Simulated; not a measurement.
Put Tl₂S₃ in P4/mmm (No. 123): Tl on 2f; S on 2g and 1d.

These are results of DFT PBE, scalar-relativistic, plane waves, PAW, not measurements. Cutoff 420 eV, Γ-centred mesh, Gaussian smearing, no spin polarisation.

The zero of energy is the elements' standard structures at the same level; no fitted shifts are applied.

Question: Which cell and coordinates does it relax to?

Answer:

Space group P4/mmm (No. 123). a = 5.452 Å, b = 5.452 Å, c = 4.672 Å, α = 90.00°, β = 90.00°, γ = 90.00°
| atom | site | symmetry | x | y | z |
| --- | --- | --- | --- | --- | --- |
| Tl | 2f | mmm. | 0.0000 | 0.5000 | 0.0000 |
| S | 2g | 4mm | 0.0000 | 0.0000 | 0.2923 |
| S | 1d | 4/mmm | 0.5000 | 0.5000 | 0.5000 |

Tl has 4 S at 3.05 Å and 4 S at 3.59 Å; S on a site of symmetry 4mm is surrounded by 1 S at 1.94 Å, 1 S at 2.73 Å, 4 Tl at 3.05 Å and 4 S at 3.98 Å; S on a site of symmetry 4/mmm has 8 Tl at 3.59 Å and 8 S at 3.98 Å (long contacts). Another local minimum with the same sites may exist.

Question: And its energy and gap?

Answer: The energy over the elements is +0.16 eV/atom and the gap on the 8×8×8 mesh of the 5-atom cell is 0 eV (a metal). A positive value: parting into the elements would lower its energy.

The last run used Gaussian smearing of 0.10 eV. These runs have no spin–orbit coupling, which can matter for Tl. The reference form of S is held partly by dispersion forces, which this level lacks. A structure relaxed within its symmetry needn't be a true minimum. Another cell of Tl2S3 relaxed alike, in C2/m, lies 164 meV/atom lower, so this cell isn't the stable form at this level.

Wall-clock times with 5 atoms in the input, where recorded: PBE single point, 3.1 s; PBE cell relaxation (4 runs), 17 s to 2.2 min each. They ran on one thread of Arm Neoverse V1. Launch command: `dft run input.yaml --threads 1 --pin off --max-ram 2560MiB --backend cpu --events-out ev --progress --plain --runs-dir out`. Each time covers all that its run computed. The hosts were shared, so the times are rough. The program was a development build.
